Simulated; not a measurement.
# Forms of Si₇Ge: one energy to predict

These are results of DFT PBE, scalar-relativistic, plane waves, PAW, not measurements. All cells share a 420 eV cutoff and Γ-centred k meshes spaced at most about 0.3 Å⁻¹ (2π included). No spin polarisation.

All energies are static (0 K, no zero-point motion). Rows are sorted by volume; energies count from the lowest form computed. Coordination counts Si atoms around Ge (those within 1.25 times the shortest such distance or 1.15 times the sum of covalent radii, 1.27 where that leaves under three).

| row | form | source | atoms | coordination | V (Å³/atom) | gap on mesh (eV) | ΔE (meV/atom) |
| --- | --- | --- | --- | --- | --- | --- | --- |
| 1 | P6_3mc | invented | 16 | Ge 4 | 20.8 | 0.27 | ? |
| 2 | P-43m | Materials Project | 8 | Ge 4 | 20.8 | 0.42 | 0 |
| 3 | R-3m | invented | 16 | Ge 3 | 20.8 | 0.54 | 0 |
| 4 | R3m | invented | 8 | Ge 4 | 20.8 | 0.55 | 1 |
| 5 | P-4m2 | invented | 8 | Ge 4 | 20.8 | 0.56 | 0 |

The cell of row 1:

Space group P6_3mc (No. 186). a = 7.746 Å, b = 7.746 Å, c = 6.401 Å, α = 90.00°, β = 90.00°, γ = 120.00°
| atom | site | symmetry | x | y | z |
| --- | --- | --- | --- | --- | --- |
| Si | 2b | 3m. | 0.3333 | 0.6667 | 0.8809 |
| Si | 6c | .m. | 0.6679 | 0.8339 | 0.0003 |
| Si | 6c | .m. | 0.8356 | 0.6712 | 0.8725 |
| Ge | 2b | 3m. | 0.6667 | 0.3333 | 0.0009 |

Q: Estimate the missing energy, and say where the row ranks.

A: 11 meV/atom, which puts it above row 4, the highest in the table. Counting Si atoms around Ge, row 1 and the lowest form (row 2) both have Ge 4.

Materials Project cells can be hypothetical, and an observed structure of this formula, if there is one, may be missing.

Kohn–Sham gaps at this level usually fall short of measured ones. Cells relaxed within their symmetry can be saddle points. Some types were kept out of the candidates beforehand, so the set may lack a known form.

The cell in row 1 is an ordered hexagonal-diamond (lonsdaleite) structure, whereas the other four are probably different Ge orderings on the cubic diamond lattice. Its 11 meV/atom penalty therefore reflects stacking rather than chemical order. Both lattices keep tetrahedral sp³ bonding and the same density, but hexagonal stacking makes the bonds along c eclipsed instead of staggered, a cost that appears only beyond the nearest neighbours and so escapes the coordination count.

Rearranging Ge, by contrast, changes the energy by at most 1 meV/atom. Even row 3, where the missing Si neighbour suggests a Ge–Ge bond, is level with the lowest form. Si and Ge are isovalent and close in size and electronegativity, so there is little drive towards any one pattern. This fits the known behaviour of Si–Ge as a random solid solution, in which configurational entropy easily outweighs such small differences. The near-degeneracy of rows 2 to 5 thus gives no grounds for singling out one of them as the ordered ground state.
